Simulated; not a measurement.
Ti$_{4}$NO$_{3}$ (P-6m2) at 2 levels of theory

One geometry, relaxed with PBE; plane waves with PAW potentials, scalar-relativistic. Collinear spin in the rows r2SCAN; the others have none, so their zero moments are imposed. Gaps are the least over mesh and band path; pressure is positive in compression.

```
Ti N O
1.0
     2.84950    0.00000    0.00000
    -1.42475    2.46774    0.00000
     0.00000    0.00000   11.15124
Ti N O
4 1 3
Direct
  0.66667 0.33333 0.62632
  0.66667 0.33333 0.37368
  0.66667 0.33333 0.88097
  0.66667 0.33333 0.11903
  0.00000 0.00000 0.00000
  0.00000 0.00000 0.75036
  0.00000 0.00000 0.24964
  0.00000 0.00000 0.50000
```

```json
{"level": "PBE", "cutoff (eV)": "420", "k mesh": "18×18×4", "gap (eV)": "0", "pressure (GPa)": "0.0", "largest moment (μB)": "0.00"}
```

Problem. What comes out on the same cell with r2SCAN?

Solution.
| level | cutoff (eV) | k mesh | gap (eV) | pressure (GPa) | largest moment (μB) |
| --- | --- | --- | --- | --- | --- |
| r2SCAN | 500 | 18×18×4 | 0 | -3.9 | 0.23 |

The state reached may not be the lowest one.

It was reached by relaxing an invented guess, and it needn't be the stable form of this composition.

Wall times with 8 atoms in the input, where recorded: PBE single point, 94 s; PBE cell relaxation, 6.3 min; r2SCAN single point, 8.1 min. They ran on one thread of Intel Xeon 6975P-C (Granite Rapids). This isn't a like-for-like benchmark. The hosts were shared, so the times are rough. The program was a development build.
